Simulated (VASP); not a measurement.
# LaSb in VASP: one cell, several levels of theory

LaSb (zincblende), under +3.1 % strain along x alone is computed at one geometry. Runs: PBE, r2SCAN. The results are then set beside those of the unnamed code for the same cell. This is a trial cell built on a prototype, not taken from a measured structure, and it needn't be the compound's ground state.

Program: VASP 6.6.1. PAW datasets, plane waves. Computed, not measured; no magnetism was allowed, and the structure may never have been made.

## Step 1: Starting point

The cell comes from an earlier relaxation with r2SCAN in another program, then strained, with the atoms relaxed again.

Space group I-4m2 (No. 119), tetragonal; a = 5.143 Å, c = 7.502 Å in the conventional setting, 49.61 Å³ an atom. La has 4 Sb at 3.18 Å; Sb has 4 La at 3.18 Å.

Coordinates:

```cif
data_structure
_symmetry_space_group_name_H-M 'I-4m2'
_symmetry_Int_Tables_number 119
_cell_length_a 5.1435
_cell_length_b 5.1435
_cell_length_c 7.5016
_cell_angle_alpha 90.000
_cell_angle_beta 90.000
_cell_angle_gamma 90.000
_cell_volume 198.46
loop_
_atom_site_label
_atom_site_type_symbol
_atom_site_symmetry_multiplicity
_atom_site_Wyckoff_symbol
_atom_site_fract_x
_atom_site_fract_y
_atom_site_fract_z
_atom_site_occupancy
La1 La 2 a 0.00000 0.00000 0.00000 1
Sb1 Sb 2 d 0.50000 0.00000 0.25000 1
```

## Step 2: Single point with PBE

INCAR reads:

```
ENCUT = 520.000000
SIGMA = 0.020000
EDIFF = 1.00e-07
GGA = PE
PREC = Accurate
IBRION = -1
ISIF = 2
ISMEAR = -1
NBANDS = 15
NELM = 120
NSW = 0
LASPH = .TRUE.
LCHARG = .FALSE.
LWAVE = .FALSE.
LREAL = .FALSE.
```

KPOINTS reads:

```
KPOINTS created by Atomic Simulation Environment
0
Gamma
6 6 6
0 0 0
```

KPOINTS_OPT reads:

```
special points
6
Reciprocal
0.0000000000 0.0000000000 0.0000000000 1
-0.5000000000 -0.5000000000 0.0000000000 1
-0.3750000000 -0.3750000000 0.2500000000 1
-0.3750000000 0.0000000000 0.3750000000 1
0.0000000000 0.0000000000 0.5000000000 1
-0.5000000000 -0.2500000000 0.2500000000 1
```

POSCAR reads:

```
La Sb
 1.0000000000000000
     0.0000000000000000    3.6369724309000002    3.6369724309000002
     3.7508096679000000    0.0000000000000000    3.6369724309000002
     3.7508096679000000    3.6369724309000002    0.0000000000000000
 La  Sb
   1   1
Cartesian
  0.0000000000000000  0.0000000000000000  0.0000000000000000
  1.8754048339500000  1.8184862154500001  1.8184862154500001
```

Potentials: the recommended PBE PAW datasets, 16 valence electrons in the neutral cell.

The run is started by

```sh
> mpirun -np 1 vasp_std
```

Printed to the terminal (iteration lines stand in OSZICAR):

```text
POSCAR found type information on POSCAR LaSb
 POSCAR found :  2 types and       2 ions
 LDA part: xc-table for (Slater+PW92), standard interpolation
 POSCAR, INCAR and KPOINTS ok, starting setup
 FFT: planning ... GRIDC
 FFT: planning ... GRID_SOFT
 FFT: planning ... GRID
 WAVECAR not read
 entering main loop
 Start KPOINTS_OPT (optional k-point list driver)
k-point batch [1-6\6]
```

OSZICAR:

```text
N       E                     dE             d eps       ncg     rms          rms(c)
DAV:   1     0.138625231123E+03    0.13863E+03   -0.52350E+03   900   0.110E+03
DAV:   2     0.644586083753E+01   -0.13218E+03   -0.12296E+03  1201   0.171E+02
DAV:   3    -0.997322503941E+01   -0.16419E+02   -0.16120E+02  1322   0.103E+02
DAV:   4    -0.108409189119E+02   -0.86769E+00   -0.86599E+00  1617   0.194E+01
DAV:   5    -0.108619030632E+02   -0.20984E-01   -0.20964E-01  1245   0.305E+00    0.359E+00
DAV:   6    -0.105098792922E+02    0.35202E+00   -0.82605E-01  1269   0.356E+00    0.232E+00
DAV:   7    -0.104680517976E+02    0.41827E-01   -0.39741E-01  1396   0.293E+00    0.100E+00
DAV:   8    -0.104811232302E+02   -0.13071E-01   -0.61297E-02  1713   0.221E+00    0.271E-01
DAV:   9    -0.104824058533E+02   -0.12826E-02   -0.10281E-02  1772   0.104E+00    0.111E-01
DAV:  10    -0.104822772052E+02    0.12865E-03   -0.17273E-03  1370   0.250E-01    0.668E-02
DAV:  11    -0.104824939189E+02   -0.21671E-03   -0.66633E-04  1643   0.183E-01    0.194E-02
DAV:  12    -0.104825100323E+02   -0.16113E-04   -0.10291E-04  1526   0.928E-02    0.992E-03
DAV:  13    -0.104825134617E+02   -0.34294E-05   -0.11691E-05  1105   0.169E-02    0.500E-03
DAV:  14    -0.104825138493E+02   -0.38759E-06   -0.29309E-06  1737   0.117E-02    0.195E-03
DAV:  15    -0.104825139353E+02   -0.85964E-07   -0.60890E-07  1418   0.463E-03
   1 F= -.10482514E+02 E0= -.10482514E+02  d E =-.156434E-12
       N       E                     dE             ncg
DAV:   1     0.777520926263E+03   -0.21978E+04      180
DAV:   2    -0.465049645621E+02   -0.82403E+03      281
DAV:   3    -0.121211478390E+03   -0.74707E+02      247
DAV:   4    -0.126443162965E+03   -0.52317E+01      338
DAV:   5    -0.126574256404E+03   -0.13109E+00      230
DAV:   6    -0.126590871260E+03   -0.16615E-01      346
DAV:   7    -0.126591256446E+03   -0.38519E-03      259
DAV:   8    -0.126591300198E+03   -0.43752E-04      353
DAV:   9    -0.126591301362E+03   -0.11634E-05      250
DAV:  10    -0.126591301498E+03   -0.13664E-06      290
DAV:  11    -0.126591301505E+03   -0.72434E-08      216
```

The lines after F= are the extra pass for the points of KPOINTS_OPT, at fixed density; their E is not a total energy.

Parts of OUTCAR:

```text
k-points           NKPTS =     30   k-points in BZ     NKDIM =     30   number of bands    NBANDS=     15

   NELECT =      16.0000    total number of electrons

   dimension x,y,z NGX =    40 NGY =   40 NGZ =   40
   dimension x,y,z NGXF=    80 NGYF=   80 NGZF=   80

  energy-cutoff  :      520.00
  volume of cell :       99.23
      direct lattice vectors                 reciprocal lattice vectors
     0.000000000  3.636972431  3.636972431    -0.133304551  0.137476984  0.137476984
     3.750809668  0.000000000  3.636972431     0.133304551 -0.137476984  0.137476984
     3.750809668  3.636972431  0.000000000     0.133304551  0.137476984 -0.137476984

 k-points in reciprocal lattice and weights: KPOINTS created by Atomic Simulation Env
   0.00000000  0.00000000  0.00000000       0.005
   0.16666667  0.00000000  0.00000000       0.037
   0.33333333  0.00000000  0.00000000       0.037
   0.50000000  0.00000000  0.00000000       0.019
   0.16666667  0.16666667  0.00000000       0.019
   0.33333333  0.16666667  0.00000000       0.074
   0.50000000  0.16666667  0.00000000       0.074
  -0.33333333  0.16666667 -0.00000000       0.074
[... 22 more k-points ...]

 E-fermi :   3.6577

 k-point     1 :       0.0000    0.0000    0.0000
  band No.  band energies     occupation
      1     -29.5208      2.00000
      2     -13.1735      2.00000
      3     -13.1735      2.00000
      4     -13.1669      2.00000
      5      -4.6051      2.00000
      6       2.2236      2.00000
      7       2.2636      2.00000
      8       2.2636      2.00000
      9       4.6998      0.00000
     10       5.2128      0.00000
     11       5.2202      0.00000
     12       5.2202      0.00000
     13       5.2839      0.00000
     14       5.2881      0.00000
     15       5.2881      0.00000

 k-point     2 :       0.1667    0.0000    0.0000
  band No.  band energies     occupation
      1     -29.5198      2.00000
      2     -13.1981      2.00000
      3     -13.1765      2.00000
      4     -13.1723      2.00000
      5      -4.5034      2.00000
      6       2.0456      2.00000
      7       2.3153      2.00000
      8       2.3511      2.00000
      9       4.9270      0.00000
     10       5.1733      0.00000
     11       5.2000      0.00000
     12       5.2085      0.00000
     13       5.2687      0.00000
     14       5.2723      0.00000
     15       5.2879      0.00000

 k-point     3 :       0.3333    0.0000    0.0000
  band No.  band energies     occupation
      1     -29.5180      2.00000
      2     -13.2495      2.00000
      3     -13.1825      2.00000
      4     -13.1799      2.00000
      5      -4.3023      2.00000
      6       1.8993      2.00000
      7       2.4481      2.00000
      8       2.5132      2.00000
      9       5.0629      0.00000
     10       5.1324      0.00000
     11       5.1554      0.00000
     12       5.1851      0.00000
     13       5.2687      0.00000
     14       5.2695      0.00000
     15       5.2896      0.00000

 k-point     4 :       0.5000    0.0000    0.0000
  band No.  band energies     occupation
      1     -29.5170      2.00000
      2     -13.2747      2.00000
      3     -13.1855      2.00000
      4     -13.1836      2.00000
      5      -4.2038      2.00000
      6       1.9391      2.00000
      7       2.4995      2.00000
      8       2.5834      2.00000
      9       5.0732      0.00000
     10       5.1298      0.00000
     11       5.1416      0.00000
     12       5.1507      0.00000
     13       5.2720      0.00000
     14       5.2728      0.00000
     15       5.2905      0.00000

 k-point     5 :       0.1667    0.1667    0.0000
  band No.  band energies     occupation
      1     -29.5195      2.00000
      2     -13.2014      2.00000
      3     -13.1827      2.00000
      4     -13.1744      2.00000
      5      -4.4690      2.00000
      6       1.9289      2.00000
      7       2.3648      2.00000
      8       2.4296      2.00000
      9       4.9488      0.00000
     10       5.0834      0.00000
     11       5.2223      0.00000
     12       5.2273      0.00000
     13       5.2312      0.00000
     14       5.2980      0.00000
     15       5.3040      0.00000

 k-point     6 :       0.3333    0.1667    0.0000
  band No.  band energies     occupation
      1     -29.5179      2.00000
      2     -13.2396      2.00000
      3     -13.1903      2.00000
      4     -13.1829      2.00000
      5      -4.3008      2.00000
      6       1.7961      2.00000
      7       2.4986      2.00000
      8       2.5855      2.00000
      9       4.8873      0.00000
     10       5.1241      0.00000
     11       5.1799      0.00000
     12       5.2176      0.00000
     13       5.2448      0.00000
     14       5.2890      0.00000
     15       5.3092      0.00000

 k-point     7 :       0.5000    0.1667    0.0000
  band No.  band energies     occupation
      1     -29.5167      2.00000
      2     -13.2689      2.00000
      3     -13.1982      2.00000
      4     -13.1881      2.00000
      5      -4.1686      2.00000
      6       1.9565      2.00000
      7       2.4760      2.00000
      8       2.6498      2.00000
      9       4.9247      0.00000
     10       5.1341      0.00000
     11       5.1508      0.00000
     12       5.1897      0.00000
     13       5.2564      0.00000
     14       5.2783      0.00000
     15       5.3108      0.00000

 k-point     8 :      -0.3333    0.1667   -0.0000
  band No.  band energies     occupation
      1     -29.5170      2.00000
      2     -13.2594      2.00000
      3     -13.2008      2.00000
      4     -13.1839      2.00000
      5      -4.2015      2.00000
      6       2.0029      2.00000
      7       2.4176      2.00000
      8       2.5843      2.00000
      9       5.0026      0.00000
     10       5.0952      0.00000
     11       5.1601      0.00000
     12       5.1895      0.00000
     13       5.2631      0.00000
     14       5.2685      0.00000
     15       5.3178      0.00000

[... the tables of k-points 9 to 30 left out ...]

  Total       -0.5940385     -0.5168434     -0.5168434      0.0000000      0.0000000      0.0000000
  in kB       -9.5915795     -8.3451578     -8.3451578      0.0000000      0.0000000      0.0000000
  external PRESSURE =      -8.7606317 kB  Pullay stress =       0.0000000 kB

 POSITION                                       TOTAL-FORCE (eV/Angst)
 -----------------------------------------------------------------------------------
      0.00000      0.00000      0.00000         0.000000      0.000000      0.000000
      1.87540      1.81849      1.81849         0.000000      0.000000     -0.000000
 -----------------------------------------------------------------------------------
    total drift:                                0.000000     -0.000000     -0.000000

  FREE ENERGIE OF THE ION-ELECTRON SYSTEM (eV)
  ---------------------------------------------------
  free  energy   TOTEN  =       -10.4825139353 eV

  energy  without entropy=      -10.4825139353  energy(sigma->0) =      -10.48251394
```

Hardware: 1 MPI rank of Intel Xeon Platinum 8488C, shared host.

The levels at the points of KPOINTS_OPT are read from vasprun.xml.

Levels at the named points, in eV from the top of band v (v: the last filled band by count, c: the next):

```tsv
point	v−1	v	c	c+1
Γ	-0.87	-0.87	1.57	2.08
X	-0.09	-0.04	1.40	1.99
U	-0.46	-0.23	1.37	2.01
K	-0.46	-0.23	1.37	2.01
L	-0.63	-0.55	1.94	2.00
W	-0.95	-0.07	1.33	2.02
```

The PBE gap is 1.29 eV, direct at (-0.17, 0.50, 0.33). The pressure is -0.88 GPa; the forces vanish within 0.01 eV/Å.

(Continued in part 2 of 2.)

Wall time of the runs with 2 atoms in the input: PBE single point, 99 s; r2SCAN single point, 3.9 min. They ran on one MPI rank of Intel Xeon Platinum 8488C. Each time covers all that its run computed. The machines were shared with other jobs, which can slow a run.
